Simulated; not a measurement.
**Relaxation: ZrMo$_{2}$**

Input:

```yaml
crystal:
  lattice:
    - [0.0, 3.682423, 3.682423]
    - [3.682423, 0.0, 3.682423]
    - [3.682423, 3.682423, 0.0]
  atoms:
    - { symbol: Mo, position: [0.625, 0.625, 0.625] }
    - { symbol: Mo, position: [0.125, 0.625, 0.625] }
    - { symbol: Mo, position: [0.625, 0.625, 0.125] }
    - { symbol: Mo, position: [0.625, 0.125, 0.625] }
    - { symbol: Zr, position: [0.0, 0.0, 0.0] }
    - { symbol: Zr, position: [0.25, 0.25, 0.25] }
  symmetry: { tolerance: 0.0003 }
kpoints:
  mp_grid: { grid: [8, 8, 8], shift: [0, 0, 0] }
magnetization:
  spin_polarized: false
scf:
  occupations: { method: fermi_dirac }
  lower_state_search: "off"
hamiltonian:
  pseudopotentials: { kind: paw }
  xc: pbe
basis:
  ecutwfc: 420
  fft_grid_basis: typed
relax:
  max_steps: 40
  cell: { p_target: 0.0 }
output:
  forces: true
  stress: true
  eigenvalues: true
  bader: true
  populations: true
  elf: true
  write_potential: true
  volumetric_format: npy
  dos:
    e_range: [-12, 8]
    de: 0.05
    projected: { site_lists: { Mo: [Mo], Zr: [Zr] } }
  write_density: true
checkpoint:
  read: saved_state
```

Run with:

```bash
dft run input.yaml --threads 2 --pin off --max-ram 2560MiB --backend cpu --events-out ev --progress --plain --runs-dir out
```

Origin of the cell: a known structure type with other elements, at an estimated volume, so it need not be a known compound.

The smearing width isn't typed, so it takes its default of 0.1 eV.

The saved state is a converged single point of the same cell.

Steps («new basis» is an SCF on plane waves selected anew at the same cell):

```csv
step,ΔF (meV/atom),max force component (eV/Å),P (GPa),volume (Å³),SCF iterations,step was
1,0.0,0.000,22.51,99.87,6,accepted
2,-91.3,0.000,-7.46,115.04,6,accepted
3,-110.6,0.000,-1.11,110.85,6,accepted
4,-111.0,0.000,-0.03,110.20,6,accepted
5,-111.4,0.000,-0.03,110.20,6,new basis
```

The starting structure.

Space group Fd-3m (No. 227); the run's cell has a = 5.208 Å, b = 5.208 Å, c = 5.208 Å, α = 60.00°, β = 60.00°, γ = 60.00°. Shortest distances: Mo–Mo 2.60 Å, Mo–Zr 3.05 Å, Zr–Zr 3.19 Å.

The relaxed structure.

Space group Fd-3m (No. 227); the run's cell has a = 5.381 Å, b = 5.381 Å, c = 5.381 Å, α = 60.00°, β = 60.00°, γ = 60.00°. Shortest distances: Mo–Mo 2.69 Å, Mo–Zr 3.16 Å, Zr–Zr 3.30 Å.

```xyz
6
Lattice="0.0000 3.8053 3.8053 3.8053 0.0000 3.8053 3.8053 3.8053 0.0000" Properties=species:S:1:pos:R:3 pbc="T T T"
Mo    4.7566    4.7566    4.7566
Mo    4.7566    2.8540    2.8540
Mo    2.8540    2.8540    4.7566
Mo    2.8540    4.7566    2.8540
Zr    0.0000    0.0000    0.0000
Zr    1.9026    1.9026    1.9026
```

* Free energy lowered by: 111.4 meV/atom
* Volume change: 10.35 %
* Final pressure: -0.03 GPa
* Relaxation steps listed: 5
* Formation energy (elements under the same functional, gases as molecules, uncorrected): -0.137 eV/atom
* Gap on the mesh: none (metal)

Caveats: no moments, though an odd count or open d shells may carry them; the relaxation held the start's symmetry, so the end may be a saddle point.

It ran for 47 s on 2 threads of Intel(R) Xeon(R) Platinum 8375C CPU @ 2.90GHz (Ice Lake) (shared host), peak memory 0.56 GiB, from a saved density.
